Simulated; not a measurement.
Structure relaxation of AlCr3

The calculation used DFT PBE, scalar-relativistic, plane waves, PAW. Cutoff 420 eV, Γ-centred k mesh, Gaussian smearing, no spin polarisation in the final step.

AlCr3 was placed on the Cu3Au (L1_2) structure type (Pm-3m, No. 221), with Al in place of Au, Cr in place of Cu, at a guessed volume.

```
CELL_PARAMETERS angstrom
3.66098 0.00000 0.00000
0.00000 3.66098 0.00000
0.00000 0.00000 3.66098
ATOMIC_POSITIONS crystal
Al 0.00000 0.00000 0.00000
Cr 0.00000 0.50000 0.50000
Cr 0.50000 0.00000 0.50000
Cr 0.50000 0.50000 0.00000
```

Cell and atoms relax at zero pressure; the relaxation can't lower the symmetry of the start.

Energies over the elements count from the elements' standard structures at the same level, with no empirical corrections.

Q: Describe the relaxed structure.

A: It keeps Pm-3m (No. 221). The result has the Cu3Au (L1_2) structure. Conventional cell: a = 3.674 Å. Around Al lie 12 Cr at 2.60 Å; around Cr lie 4 Al at 2.60 Å and 8 Cr at 2.60 Å.

Space group Pm-3m (No. 221). a = 3.674 Å, b = 3.674 Å, c = 3.674 Å, α = 90.00°, β = 90.00°, γ = 90.00°
```tsv
atom	site	symmetry	x	y	z
Al	1a	m-3m	0.0000	0.0000	0.0000
Cr	3c	4/mm.m	0.0000	0.5000	0.5000
```

Q: What are its volume, energy, density and gap?

A: The volume per atom is 12.40 Å³ and the density is 6.12 g/cm³. The energy over the elements is 0.17 eV/atom and the gap on the 12×12×12 mesh is 0 eV (a metal).

The final run used a 12×12×12 mesh on its 4-atom cell and 0.10 eV smearing. For metals, differences of a few meV/atom aren't resolved. Symmetry constrained the relaxation, so the result can be a saddle point.

Cost: 2 runs of about 0.62 core-minutes in all, on Arm Neoverse V1 (shared hosts).